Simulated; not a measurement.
Equation of state of caesium, omega (AlB2-type)

Method: DFT, revPBE, plane waves (420 eV) with PAW, scalar-relativistic. The PAW files were generated under PBE, with cores re-solved for the functional.

The cell is scaled uniformly from the relaxed one, with fractional coordinates and shape fixed. Energies are extrapolated to zero smearing, pressures are those at the given smearing. Magnetic state: spin not included.

| V (Å³/atom) | E − E₀ (meV/atom) | P (GPa) |
| --- | --- | --- |
| 114.311 | 11.7 | 0.26 |
| 119.507 | 4.9 | 0.16 |
| 124.703 | 1.2 | 0.08 |
| 129.899 | 0.0 | 0.01 |
| 135.095 | 1.0 | -0.05 |
| 140.291 | 3.7 | -0.10 |
| 145.487 | 7.9 | -0.14 |

Fit a third-order Birch-Murnaghan equation.

V₀ = 129.99 Å³/atom, B₀ = 1.6 GPa, B₀′ = 3.5.

Cost: 7 timed runs behind this (revPBE equation of state; inputs of 3 atoms) took 4.5 to 7 s of wall time each (median 5.3 s), on 2 threads (processor not recorded). The program was a development build.
